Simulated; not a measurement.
MgTe in the zincblende structure, relaxed with r2SCAN in a PAW code. The symmetry is F-43m (No. 216, cubic); a = 6.466 Å in the conventional setting, 33.80 Å³ an atom. Mg is surrounded by 4 Te at 2.80 Å; Te is surrounded by 4 Mg at 2.80 Å.

The axes x, y and z are those of this cell:
```
Mg Te
1.0
     0.00000    3.23311    3.23311
     3.23311    0.00000    3.23311
     3.23311    3.23311    0.00000
Mg Te
1 1
Cartesian
  0.0000 0.0000 0.0000
  1.6166 1.6166 1.6166
```

Unstrained: The PBE gap is direct at Γ: 2.416 eV. With r2SCAN the gap is 3.104 eV and direct, at Γ. The HSE06 gap is direct at Γ: 3.267 eV. Meshes: PBE 8×8×8, r2SCAN 8×8×8, HSE06 6×6×6. Strains are changes of length per length. After each strain the atoms were relaxed again with r2SCAN within the symmetry that the strain leaves, so tilts or polar shifts that break it weren't tested; points keep the names that they have in the unstrained zone. The calculation is spin-unpolarised, and the structure need not be a phase that has been made.

**Question.** Estimate what biaxial +1.12 % in x and y, z held does to the gap.

**Answer.** PBE: the gap goes from 2.416 to 2.298 eV (-0.118 eV); with r2SCAN the top three valence levels at Γ, degenerate before, become 1+2 from the top over 31 meV. r2SCAN: the gap goes from 3.104 to 2.977 eV (-0.127 eV). HSE06: the gap goes from 3.267 to 3.139 eV (-0.128 eV). The r2SCAN energy rises by 2.1 meV an atom.

**Question.** Apply uniaxial +3.29 % along x, other directions held. How far does the gap move, against the unstrained cell?

**Answer.** PBE: the gap goes from 2.416 to 2.237 eV (-0.179 eV); with r2SCAN the top three valence levels at Γ, degenerate before, become 2+1 from the top over 98 meV. r2SCAN: the gap goes from 3.104 to 2.912 eV (-0.192 eV). HSE06: the gap goes from 3.267 to 3.074 eV (-0.193 eV). The r2SCAN energy rises by 5.5 meV an atom.

**Question.** For epitaxial -1.34 % in the plane normal to [111], how far does the free direction move, and what happens to the gap?

**Answer.** The normal strain at zero normal stress is +1.07 %, 0.80 of the in-plane strain with the sign turned. PBE: the gap goes from 2.416 to 2.426 eV (+0.010 eV); with r2SCAN the top three valence levels at Γ, degenerate before, become 2+1 from the top over 160 meV. r2SCAN: the gap goes from 3.104 to 3.117 eV (+0.013 eV). HSE06: the gap goes from 3.267 to 3.280 eV (+0.013 eV).

Spin-orbit coupling is left out, which matters wherever the heavy atoms make up the band edges.

The splittings at Γ are without spin-orbit coupling, which regroups them where it is of like size or larger.

Wall-clock times with 2 atoms in the input: PBE single point (4 runs), 1.7 to 1.9 s each; r2SCAN single point (4 runs), 4.2 to 4.9 s each; HSE06 single point (4 runs), 35 to 54 s each. They ran on 2 to 4 threads of Arm Neoverse V2 (where recorded). Launch command of the longest: `dft run input.yaml --threads 2 --pin off --max-ram 2211MiB --backend cpu --events-out ev --progress --plain --runs-dir out`. Each time covers all that its run computed. Some hosts were shared, and the program was a development build.
